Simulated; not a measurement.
The elements of this relaxed trial crystal are hidden behind letters.

```
lattice vectors (Å)
  -2.1040    5.7773    2.9822
   2.1040   -5.7773    2.9822
   2.1040    5.7773   -2.9822
fractional positions
X 0.3857 0.0266 0.3591
X 0.6675 0.0266 0.6409
Z 0.3997 0.2422 0.1575
Z 0.0847 0.2422 0.8425
Q 0.6624 0.1624 0.5000
```

These are results of DFT PBE, scalar-relativistic, plane waves, PAW, not measurements. The final run on the 5-atom cell used 420 eV, a Γ-centred 8×8×8 mesh, 0.02 eV smearing and no spin polarisation.

```
Space group                              : Imm2 (No. 44)
Conventional cell                        : a = 4.208 Å, b = 11.555 Å, c = 5.964 Å
Volume per atom                          : 29.00 Å³
Density                                  : 4.70 g/cm³
Formation energy                         : −0.689 eV/atom
Gap on the 8×8×8 mesh of the 5-atom cell : 1.44 eV
```

Energies are uncorrected and count from the elements' standard states at the same level.

Q: X is a p-block element of period 4, Z is a p-block element of period 5 and Q is a p-block element of period 2. Which elements are they?

A: X = Ga, Z = Te, Q = O, so the formula is Ga2Te2O. Density times volume gives a mean mass of 4.70 × 29.00/1.6605 = 82.1 u per atom, and this set has 82.1 u. Ga is surrounded by 1 O at 1.82 Å and 3 Te at 2.66–2.71 Å; Te is surrounded by 3 Ga at 2.66–2.71 Å; O is surrounded by 2 Ga at 1.82 Å. Other sets within the hints have nearly the same mass, so mass alone doesn't settle it; this one was computed.

These runs have no spin–orbit coupling, which can matter for Te. Kohn–Sham gaps at this level usually fall short of measured ones. The missing spin–orbit coupling can work the other way here. A later test with randomly moved atoms came back to the same energy, though modes that don't fit the test's cell weren't probed. Another cell of the same search, in P-1, lies 42 meV/atom lower, so this cell isn't the stable form at this level.

Run times: 3 of the runs behind this (PBE cell relaxation; inputs of 5 to 10 atoms) took 53 s to 4.9 min of wall time each, on one thread of Intel Xeon Platinum 8488C (Sapphire Rapids). Launch command: `dft run input.yaml --threads 1 --pin off --max-ram 2560MiB --backend cpu --events-out ev --progress --plain --runs-dir out`. The hosts were shared with other jobs. The program was a development build.
